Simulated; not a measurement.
The guess for Cd₄SeS₃ was proposed by analogy with related compounds (P6_3mc, No. 186). Its size is a guess.

```xyz
16
Lattice="8.3000 0.0000 0.0000 -4.1500 7.1880 0.0000 0.0000 0.0000 6.7700" Properties=species:S:1:pos:R:3 pbc="T T T"
Cd   -2.0750    5.9900    2.5387
Cd    0.0000    2.3960    2.5387
Cd    2.0750    5.9900    2.5387
Cd    0.0000    4.7920    5.9238
Cd    6.2250    1.1980    5.9238
Cd    2.0750    1.1980    5.9238
Cd    4.1500    2.3960    2.5387
Cd    4.1500    4.7920    5.9238
Se    0.0000    4.7920    3.3850
Se    4.1500    2.3960    0.0000
S    -2.0750    5.9900    0.0000
S     0.0000    2.3960    0.0000
S     2.0750    5.9900    0.0000
S     6.2250    1.1980    3.3850
S     2.0750    1.1980    3.3850
S     4.1500    4.7920    3.3850
```

All numbers below come from DFT PBE, scalar-relativistic, plane waves, PAW. Cutoff 420 eV, Gaussian smearing, Γ-centred meshes. Cell and atoms relax first on a coarse mesh, the cell is then made exact in the group found at 0.06 to 0.08 Å, and last on a converged mesh; the steps can't lower the symmetry of their start. No spin polarisation.

A guess keeps its type if space group and coordination stay and the shape of the cell changes little (axis ratios within about 15 %, angles within 6°); the volume may change.

Problem. Does it keep its structure type, or change into something else?

Solution. It keeps its type. The symmetry stays P6_3mc (No. 186). The volume per atom grows by 6.6 %, from 25.2 to 26.9 Å³. The shortest distance goes from 2.54 Å (Cd–S and Cd–Se) to 2.57 Å (Cd–S). The ratio c/a of the conventional cell changes by a factor of 1.00. Counting neighbours within 15 % of an atom's shortest distance, the start has Cd 4, S 4, Se 4 and the end Cd 4, S 4, Se 4.

The last run used a 6×6×4 mesh (in the run's order of axes) for its 16-atom cell and Gaussian smearing of 0.02 eV. A later test with randomly moved atoms came back to the same energy, though modes that don't fit the test's cell weren't probed.

Time and hardware: of two of the runs behind this (PBE cell relaxation; inputs of 16 atoms), the shorter took 31 s of wall time and the longer 4.1 min, on one thread of Intel Xeon 6975P-C (Granite Rapids). Launch command: `dft run input.yaml --threads 1 --pin off --max-ram 2560MiB --backend cpu --events-out ev --progress --plain --runs-dir out`. The hosts were shared, and the program was a development build.
